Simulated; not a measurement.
A plane-wave DFT run (scalar-relativistic PAW potentials unless the input names others): input and command.

```yaml
crystal:
  lattice:
    - [4.1796687916, 0.0, 0.0]
    - [0.0, 4.1796687916, 0.0]
    - [0.0, 0.0, 5.9709145097]
  atoms:
    - { symbol: W, position: [0.0, 0.0, 0.0], spin: 0.93 }
    - { symbol: W, position: [0.5, 0.5, 0.5], spin: 0.93 }
    - { symbol: S, position: [0.0, 0.5, 0.2216002456] }
    - { symbol: S, position: [0.0, 0.5, 0.7216002456] }
    - { symbol: S, position: [0.5, 0.0, 0.2783997544] }
    - { symbol: S, position: [0.5, 0.0, 0.7783997544] }
basis:
  ecutwfc: 420
kpoints:
  mp_grid: { grid: [10, 10, 6] }
hamiltonian:
  xc: pbe
scf:
  occupations: { method: gaussian, width: 0.1 }
  max_iter: 5
output:
  forces: true
  eigenvalues: true
  stress: true
magnetization:
  spin_polarized: true
```

```bash
dft run input.yaml --threads 1 --pin off --max-ram 2560MiB --backend cpu --events-out ev --progress --plain --runs-dir out
```

Abridged log:
```
Basis set: ecut = 420 eV, 1987 PW (Γ), exchange–correlation on 60×60×80 points (8 copies of the dense FFT grid, shifted against one another)
Bands: 33, of which v1, the nominal top of the filled ones, is band 26 counted from 1 (25 counted from 0)
Symmetry: 16 space group operations
k-points: 84 of 600
SCF iter   1: F=—  HF=-24378.584908 eV  |F-HF|=—  |Δ(HF+E_count)|=         —  Δρ=2.59e-2 (↑2.59e-2 ↓2.27e-2) dr2=2.40e0  dr2_m=4.68e-2  M=1.734 μB ∫|m|=1.812 μB  β_m=0.30  ethr=3.10e-3  ⟨swp⟩=6.2  Hψ=25148  notcnv=0
Mixer restart at iter 1: flushing history
spin=Collinear: Kerker preconditioning applied to the charge; magnetization (m = ρ↑ − ρ↓) channel mixes plain (no charge-response kernel on spin).
SCF iter   2: F=—  HF=-24378.202301 eV  |F-HF|=—  |Δ(HF+E_count)|=   3.83e-1  Δρ=1.80e-2 (↑1.80e-2 ↓1.73e-2) dr2=1.01e0  dr2_m=4.09e-2  M=2.014 μB ∫|m|=2.097 μB  β_m=0.59  ethr=3.10e-3  ⟨swp⟩=2.0  Hψ=7693  notcnv=0  defer=230
SCF iter   3: F=—  HF=-24378.055061 eV  |F-HF|=—  |Δ(HF+E_count)|=   1.47e-1  Δρ=8.69e-3 (↑8.69e-3 ↓5.90e-3) dr2=1.04e-1  dr2_m=3.39e-2  M=2.658 μB ∫|m|=2.778 μB  β_m=0.79  ethr=1.94e-3  ⟨swp⟩=6.9  Hψ=42215  notcnv=0
SCF iter   4: F=—  HF=-24378.106290 eV  |F-HF|=—  |Δ(HF+E_count)|=   5.12e-2  Δρ=2.48e-3 (↑2.02e-3 ↓2.48e-3) dr2=1.22e-2  dr2_m=3.30e-3  M=3.032 μB ∫|m|=3.196 μB  β_m=0.90  ethr=2.01e-4  ⟨swp⟩=6.0  Hψ=37710  notcnv=0
SCF iter   5: F=—  HF=-24378.117820 eV  |F-HF|=—  |Δ(HF+E_count)|=   1.15e-2  Δρ=9.15e-4 (↑6.54e-4 ↓9.15e-4) dr2=3.64e-3  dr2_m=5.11e-5  M=3.201 μB ∫|m|=3.391 μB  β_m=0.95  ethr=2.34e-5  ⟨swp⟩=4.9  Hψ=33375  notcnv=0
```

**Question.** What should be changed?

**Answer.** The fault is too few SCF iterations (scf.max_iter: not typed → 5, the first being the value of the sound run). Setting it back cures it. The log, from which this was withheld above, says: «Error: did not converge after 5 iterations: dr2 = 3.64e-3 (threshold 1.00e-7), under the density mixer `msr1`, which `scf.mixing.algorithm: auto` chose by the deck's other keys (type `scf.mixing.algorithm: msr1` to keep it); raise `scf.max_iter`, which need not help a stalled SCF, or adjust the mixing (`scf.mixing`) or, under a smearing, its width (`scf.occupations.width` …» The run stopped without converging. A reference run on usual settings, whose relaxation ended at this geometry, converged, and the end of its own relaxation has pressure 0.01 GPa, largest force 0.000 eV/Å, no gap on the mesh.

Time: 49 s on 1 thread of Intel(R) Xeon(R) Platinum 8259CL CPU @ 2.50GHz (Skylake/Cascade Lake), with other jobs on the host, peak memory 0.64 GiB.